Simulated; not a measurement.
# Polarity and tunnelling in HfN/GaN/Sc, part 2 of 6

Wanted: the change of resistance of HfN/GaN/Sc with the barrier's polarity. The lower electrode is HfN rock salt(111), the upper one Sc hcp(0001); the barrier is GaN zinc blende(111) (whole bilayers). In the first transport cell, after relaxation, the nearest pair of electrode and barrier is Hf–N at 2.11 Å, along the normal, at the lower face and Sc–Ga at 3.10 Å, at a slant, at the upper one. All share a net of side 3.203 Å, which strains the lower electrode by +0.0 %, the upper one by -3.5 % and the barrier by -0.4 %, against typed lattice constants near PBE's. The first steps treat the bulk electrodes alone.

PBE DFT, plane waves, PAW files (the session's first sound run).

So far: Starting point; The strained electrode, 6 atoms, electrode HfN rock salt(111); The strained electrode, 2 atoms, electrode Sc hcp(0001).

**4. Relaxation, polarity N face on the lower electrode**

System of this step: HfN/GaN/Sc. The cell holds 16 atoms: 6 N, 2 Hf, 4 Ga and 4 Sc. Cell: a = 3.203 Å, b = 3.203 Å, c = 41.252 Å, α = 90.0°, β = 90.0°, γ = 120.0°. Vacuum lies along c.

The starting distances are typed guesses, too rough for a quantity that is exponential in distance. A short slab in vacuum serves: only the barrier and the layers next to it are taken over, and later cells can add or drop layers in the barrier's middle. The dipole correction removes the field that unlike faces would set up across the vacuum.

File input.yaml:

```yaml
crystal:
  lattice:
    - [3.203, 0.0, 0.0]
    - [-1.6015, 2.7738793683, 0.0]
    - [0.0, 0.0, 41.2524334573]
  atoms:
    - { symbol: "N", position: [0.0, 0.0, 0.1939279536] }
    - { symbol: Hf, position: [0.33333333, 0.66666667, 0.2256292039] }
    - { symbol: "N", position: [0.66666667, 0.33333333, 0.2573304542] }
    - { symbol: Hf, position: [0.0, 0.0, 0.2890317045] }
    - { symbol: "N", position: [0.0, 0.0, 0.3498766] }
    - { symbol: Ga, position: [0.33333333, 0.66666667, 0.3658461873] }
    - { symbol: "N", position: [0.33333333, 0.66666667, 0.4137549491] }
    - { symbol: Ga, position: [0.66666667, 0.33333333, 0.4297245364] }
    - { symbol: "N", position: [0.66666667, 0.33333333, 0.4776332983] }
    - { symbol: Ga, position: [0.0, 0.0, 0.4936028856] }
    - { symbol: "N", position: [0.0, 0.0, 0.5415116474] }
    - { symbol: Ga, position: [0.33333333, 0.66666667, 0.5574812347] }
    - { symbol: Sc, position: [0.66666667, 0.33333333, 0.613818284] }
    - { symbol: Sc, position: [0.0, 0.0, 0.6779028715] }
    - { symbol: Sc, position: [0.66666667, 0.33333333, 0.741987459] }
    - { symbol: Sc, position: [0.0, 0.0, 0.8060720464] }
kpoints:
  mp_grid: { grid: [8, 8, 1] }
scf:
  occupations: { method: fermi_dirac, width: 0.1 }
  max_iter: 150
hamiltonian:
  xc: pbe
efield:
  axis: 3
  dipole_correction: true
relax:
  f_tol: 0.04
  max_steps: 90
output:
  forces: true
```

Started as:

```bash
$ dft run input.yaml --threads 4 --pin off --max-ram 10240MiB --backend cpu --events-out ev --progress --plain --runs-dir out
```

Numbers of over 12 decimals in the logs are rounded to 6 here.

The log of the run:

```text
[...]
Crystal: 16 atoms, lattice volume = 366.517 Å³
Basis set: ecut = 420 eV, 7265 PW (Γ), exchange–correlation on 48×48×576 points (8 copies of the dense FFT grid, shifted against one another)
Bands: 107, of which v1, the nominal top of the filled ones, is band 89 counted from 1 (88 counted from 0)
Symmetry: 6 space group operations
[...]
k-points: 10 of 64 (time reversal used)
[...]
SCF iter   1: F=—  HF=-57426.890204 eV  |F-HF|=—  |Δ(HF+E_count)|=         —  Δρ=1.47e-2  dr2=2.82e1  ethr=1.77e-3  p=0.214 e·Å  D=1.06e-1 V/Å  ΔV_dip=-4.36 eV  dr2_dipole=3.55e1  V_vac-E_F(+/−)=3.65/7.99 eV  ⟨swp⟩=7.5  Hψ=4478  notcnv=0  defer=1
efield: sawtooth ramp at fractional position 0.9500 (placed from the atoms, in the widest stretch of the axis that holds none; the zero of the levels goes with the place), width 0.1000; the density the first Hamiltonian is built on has a dipole p = 0.214 e·Å; the dipole correction subtracts the counter field D = 1.06e-1 V/Å, which shifts the + side's vacuum level by -4.36 eV against the − side's; the planar-averaged density in the ramp window peaks in size at 2.1e-4 e/Å³
[...]
SCF iter   2: F=—  HF=-57427.187499 eV  |F-HF|=—  |Δ(HF+E_count)|=   2.97e-1  Δρ=4.00e-2  dr2=2.15e2  ethr=1.77e-3  p=0.250 e·Å  D=1.23e-1 V/Å  ΔV_dip=-5.08 eV  dr2_dipole=2.73e2  V_vac-E_F(+/−)=3.54/8.62 eV  ⟨swp⟩=2.9  Hψ=1502  notcnv=0  defer=6  recentre
[...]
SCF iter  10: F=-57426.623005 eV  HF=-57426.623084 eV  |F-HF|=7.98e-5  |Δ(HF+E_count)|=   4.22e-7  Δρ=3.08e-5  dr2=3.75e-5  ethr=2.25e-8  p=0.212 e·Å  D=1.05e-1 V/Å  ΔV_dip=-4.33 eV  dr2_dipole=4.39e-5  V_vac-E_F(+/−)=3.75/8.08 eV  ⟨swp⟩=4.1  Hψ=4351  notcnv=0
WARN: efield: at this solve's end the planar-averaged density reaches 3.56e-5 e/Å³ inside the ramp window [0.9258, 0.0742] (bound 1e-5 e/Å³); the window's nearer edge stands 4.94 Å from this solve's nearest atom along the axis. Its work functions, free energy, forces, stress, dipole, levels and responses can be off, and this figure does not tell by how much. A short vacuum, a low `basis.ecutwfc` or `basis.ecutrho_ratio` and negative occupations (`scf.occupations.method`) can put density there. See the manual's quickstart, § The vacuum guard
SCF 1 converged in 10 iterations: F = -57426.623005 eV  dr2 = 3.75e-5
[...]
relax step   1: F+E_penalty+E_count = -57426.62300466 eV  Δ(F+E_penalty+E_count) = +0.000e0 eV  max|allowed force component| = 6.076e0 eV/Å  Δτ_max = 0.0000 Å  (10 SCF iters, dr2 threshold 4.00e-5 eV, accepted)
[...]
SCF iter   1: F=—  HF=-57428.755242 eV  |F-HF|=—  |Δ(HF+E_count)|=         —  Δρ=1.95e-2  dr2=5.63e0  ethr=3.10e-3  p=0.212 e·Å  D=1.05e-1 V/Å  ΔV_dip=-4.33 eV  dr2_dipole=5.59e0  V_vac-E_F(+/−)=3.80/8.13 eV  ⟨swp⟩=4.5  Hψ=3141  notcnv=0  defer=1
efield: sawtooth ramp at fractional position 0.9500 (handed on by an earlier solve), width 0.1000; the density the first Hamiltonian is built on has a dipole p = 0.212 e·Å; the dipole correction subtracts the counter field D = 1.05e-1 V/Å, which shifts the + side's vacuum level by -4.33 eV against the − side's; the planar-averaged density in the ramp window peaks in size at 3.2e-5 e/Å³
[...]
SCF iter   2: F=—  HF=-57428.487344 eV  |F-HF|=—  |Δ(HF+E_count)|=   2.68e-1  Δρ=1.01e-2  dr2=1.12e0  ethr=3.10e-3  p=0.142 e·Å  D=7.00e-2 V/Å  ΔV_dip=-2.89 eV  dr2_dipole=1.40e-1  V_vac-E_F(+/−)=3.74/6.62 eV  ⟨swp⟩=3.0  Hψ=1786  notcnv=0  defer=7
[...]
SCF iter   9: F=-57428.354592 eV  HF=-57428.354595 eV  |F-HF|=2.47e-6  |Δ(HF+E_count)|=   1.38e-6  Δρ=1.88e-5  dr2=3.03e-6  ethr=5.62e-8  p=0.182 e·Å  D=8.99e-2 V/Å  ΔV_dip=-3.71 eV  dr2_dipole=7.05e-7  V_vac-E_F(+/−)=3.75/7.46 eV  ⟨swp⟩=3.2  Hψ=3810  notcnv=0
[...]
SCF 2 converged in 9 iterations: F = -57428.354592 eV  dr2 = 3.03e-6
[...]
relax step   2: F+E_penalty+E_count = -57428.35459245 eV  Δ(F+E_penalty+E_count) = -1.732e0 eV  max|allowed force component| = 1.725e0 eV/Å  Δτ_max = 0.1946 Å  (9 SCF iters, dr2 threshold 1.00e-4 eV, accepted)
[...]
SCF iter   8: F=-57428.821239 eV  HF=-57428.821257 eV  |F-HF|=1.81e-5  |Δ(HF+E_count)|=   2.61e-5  Δρ=9.20e-5  dr2=4.72e-5  ethr=5.62e-8  p=0.136 e·Å  D=6.74e-2 V/Å  ΔV_dip=-2.78 eV  dr2_dipole=5.99e-6  V_vac-E_F(+/−)=3.74/6.52 eV  ⟨swp⟩=3.6  Hψ=4470  notcnv=0
[...]
SCF 3 converged in 8 iterations: F = -57428.821239 eV  dr2 = 4.72e-5
relax step   3: F+E_penalty+E_count = -57428.82123877 eV  Δ(F+E_penalty+E_count) = -4.666e-1 eV  max|allowed force component| = 8.773e-1 eV/Å  Δτ_max = 0.1947 Å  (8 SCF iters, dr2 threshold 1.00e-4 eV, accepted)
[...]
relax step   4: F+E_penalty+E_count = -57428.92758040 eV  Δ(F+E_penalty+E_count) = -1.063e-1 eV  max|allowed force component| = 3.044e-1 eV/Å  Δτ_max = 0.1452 Å  (8 SCF iters, dr2 threshold 6.21e-5 eV, accepted)
[...]
relax step   5: F+E_penalty+E_count = -57428.93483859 eV  Δ(F+E_penalty+E_count) = -7.258e-3 eV  max|allowed force component| = 1.124e-1 eV/Å  Δτ_max = 0.0319 Å  (7 SCF iters, dr2 threshold 1.12e-5 eV, accepted)
[...]
relax step   6: F+E_penalty+E_count = -57428.93621992 eV  Δ(F+E_penalty+E_count) = -1.381e-3 eV  max|allowed force component| = 5.114e-2 eV/Å  Δτ_max = 0.0177 Å  (9 SCF iters, accepted)
SCF iter   1: F=—  HF=-57428.936716 eV  |F-HF|=—  |Δ(HF+E_count)|=         —  Δρ=4.25e-4  dr2=1.34e-2  ethr=1.18e-4  p=0.112 e·Å  D=5.54e-2 V/Å  ΔV_dip=-2.28 eV  dr2_dipole=1.57e-2  V_vac-E_F(+/−)=3.74/6.02 eV  ⟨swp⟩=1.5  Hψ=1353  notcnv=0  defer=10
[...]
SCF iter   8: F=-57428.936509 eV  HF=-57428.936509 eV  |F-HF|=6.56e-9  |Δ(HF+E_count)|=   1.45e-8  Δρ=1.59e-6  dr2=3.04e-8  ethr=5.62e-11  p=0.113 e·Å  D=5.59e-2 V/Å  ΔV_dip=-2.31 eV  dr2_dipole=4.50e-9  V_vac-E_F(+/−)=3.73/6.04 eV  ⟨swp⟩=4.8  Hψ=3887  notcnv=0
[...]
SCF 7 converged in 8 iterations: F = -57428.936509 eV  dr2 = 3.04e-8
relax step   7: F+E_penalty+E_count = -57428.93650871 eV  Δ(F+E_penalty+E_count) = -2.888e-4 eV  max|allowed force component| = 5.476e-3 eV/Å  Δτ_max = 0.0059 Å  (8 SCF iters, accepted)
SCF converged after 8 iterations
Free energy (F): -57428.936509 eV
[...]
Internal energy: -57428.541271 eV  (E = F + TS)
E sigma→0 (E₀):  -57428.738890 eV
Entropy (-TS):   -0.395237 eV (-24.702 meV/atom)
Fermi energy:    6.388242 eV
Dipole field:    D = 0.055841 V/Å  (p = 0.113107 e·Å, saw-weighted, corrected)
Work function:   Φ+ = 3.7353 eV   Φ− = 6.0396 eV
Levels:          The Fermi level and band energies are counted from a zero that moves with the ramp; work functions are not
Vacuum region:   at the solve's end the planar-averaged density reaches 4.00e-5 e/Å³ inside the ramp window [0.9258, 0.0742] (bound 1e-5 e/Å³)
[...]
--- Forces (eV/Å), atoms counted from 1 ---
  atom   1  N     -0.00000000     0.00000000     0.00465438
  atom   2  Hf     0.00000000    -0.00000000    -0.00547692
  atom   3  N     -0.00000000     0.00000000    -0.00194237
  atom   4  Hf     0.00000000    -0.00000000     0.00333427
  atom   5  N     -0.00000000     0.00000000     0.00034660
  atom   6  Ga     0.00000000    -0.00000000     0.00089800
  atom   7  N     -0.00000000     0.00000000     0.00155976
  atom   8  Ga     0.00000000    -0.00000000    -0.00236013
  atom   9  N     -0.00000000     0.00000000     0.00281062
  atom  10  Ga     0.00000000    -0.00000000     0.00103770
  atom  11  N      0.00000000     0.00000000    -0.00519695
  atom  12  Ga     0.00000000    -0.00000000     0.00118216
  atom  13  Sc    -0.00000000     0.00000000     0.00109569
  atom  14  Sc     0.00000000    -0.00000000    -0.00185424
  atom  15  Sc    -0.00000000     0.00000000    -0.00011692
  atom  16  Sc     0.00000000    -0.00000000     0.00001167
  max |Σ_I F_I| component: 1.67e-5 eV/Å
--- Relaxed structure (7 steps of the walk, 7 accepted, 0 SCFs on fresh bases) ---
  F+E_penalty+E_count = -57428.93650871 eV   max|allowed force component| = 5.476e-3 eV/Å
  atoms:
    - { symbol: N, position: [-2.067212143067341e-17, 1.6190752459683154e-17, 0.206248] }
    - { symbol: Hf, position: [0.333333, 0.666667, 0.225727] }
    - { symbol: N, position: [0.666667, 0.333333, 0.266186] }
    - { symbol: Hf, position: [-2.0672121430673407e-17, 1.6190752459683147e-17, 0.294032] }
    - { symbol: N, position: [-2.0672121430673413e-17, 1.6190752459683135e-17, 0.345274] }
    - { symbol: Ga, position: [0.333333, 0.666667, 0.361783] }
    - { symbol: N, position: [0.333333, 0.666667, 0.408986] }
    - { symbol: Ga, position: [0.666667, 0.333333, 0.425735] }
    - { symbol: N, position: [0.666667, 0.333333, 0.472855] }
    - { symbol: Ga, position: [-2.0672121430673416e-17, 1.6190752459683126e-17, 0.489643] }
    - { symbol: N, position: [-2.0672121430673416e-17, 1.6190752459683126e-17, 0.536828] }
    - { symbol: Ga, position: [0.333333, 0.666667, 0.555316] }
    - { symbol: Sc, position: [0.666667, 0.333333, 0.615549] }
    - { symbol: Sc, position: [-2.067212143067341e-17, 1.6190752459683117e-17, 0.679786] }
    - { symbol: Sc, position: [0.666667, 0.333333, 0.744257] }
    - { symbol: Sc, position: [-2.0672121430673416e-17, 1.6190752459683104e-17, 0.806927] }
```

Elapsed: 72 s, on 4 threads of Arm Neoverse V2, shared host; peak memory 1.2 GiB; 4.7 min of CPU time.

The steps of the relaxation:

| step | energy less that of the first step (eV) | largest force component (eV/Å) |
| --- | --- | --- |
| 1 | 0.0000 | 6.0757 |
| 2 | -1.7316 | 1.7252 |
| 3 | -2.1982 | 0.8773 |
| 4 | -2.3046 | 0.3044 |
| 5 | -2.3118 | 0.1124 |
| 6 | -2.3132 | 0.0511 |
| 7 | -2.3135 | 0.0055 |

The run keeps the 6 symmetry operations that it works with, so distortions that break them were not tested.

The atoms that moved most (Å):

| atom | dx | dy | dz | length |
| --- | --- | --- | --- | --- |
| N1 | 0.000 | 0.000 | 0.508 | 0.508 |
| N3 | 0.000 | 0.000 | 0.365 | 0.365 |
| Hf4 | 0.000 | 0.000 | 0.206 | 0.206 |
| N9 | 0.000 | 0.000 | -0.197 | 0.197 |
| N7 | 0.000 | 0.000 | -0.197 | 0.197 |
| N11 | 0.000 | 0.000 | -0.193 | 0.193 |
| N5 | 0.000 | 0.000 | -0.190 | 0.190 |
| Ga6 | 0.000 | 0.000 | -0.168 | 0.168 |

Final coordinates:

```cif
data_structure
_symmetry_space_group_name_H-M 'P 1'
_symmetry_Int_Tables_number 1
_cell_length_a 3.2030
_cell_length_b 3.2030
_cell_length_c 41.2524
_cell_angle_alpha 90.000
_cell_angle_beta 90.000
_cell_angle_gamma 120.000
_cell_volume 366.52
loop_
_atom_site_label
_atom_site_type_symbol
_atom_site_fract_x
_atom_site_fract_y
_atom_site_fract_z
_atom_site_occupancy
N1 N 0.00000 0.00000 0.20625 1
Hf2 Hf 0.33333 0.66667 0.22573 1
N3 N 0.66667 0.33333 0.26619 1
Hf4 Hf 0.00000 0.00000 0.29403 1
N5 N 0.00000 0.00000 0.34527 1
Ga6 Ga 0.33333 0.66667 0.36178 1
N7 N 0.33333 0.66667 0.40899 1
Ga8 Ga 0.66667 0.33333 0.42573 1
N9 N 0.66667 0.33333 0.47285 1
Ga10 Ga 0.00000 0.00000 0.48964 1
N11 N 0.00000 0.00000 0.53683 1
Ga12 Ga 0.33333 0.66667 0.55532 1
Sc13 Sc 0.66667 0.33333 0.61555 1
Sc14 Sc 0.00000 0.00000 0.67979 1
Sc15 Sc 0.66667 0.33333 0.74426 1
Sc16 Sc 0.00000 0.00000 0.80693 1
```

This step gave:

| Item | Value |
| --- | --- |
| free energy | -57428.9365 eV |
| Fermi energy | 6.388 eV |

The largest force component on a free atom ends at 0.0055 eV/Å. At one or more of this run's solves the program warned of density in the dipole ramp over its bound, where dipole, forces and levels can be off.

(Part 2 of 6 ends here.)

[Logs are printed without paths, hosts, clocks, repeated set-up lines and the standing remarks that a program may print on its own settings, such as how far it seeks lower states.]

[Hosts, paths, dates, database ids (printed as entryN), source tags and the programs' standing remarks are cut or masked in the printed files.]
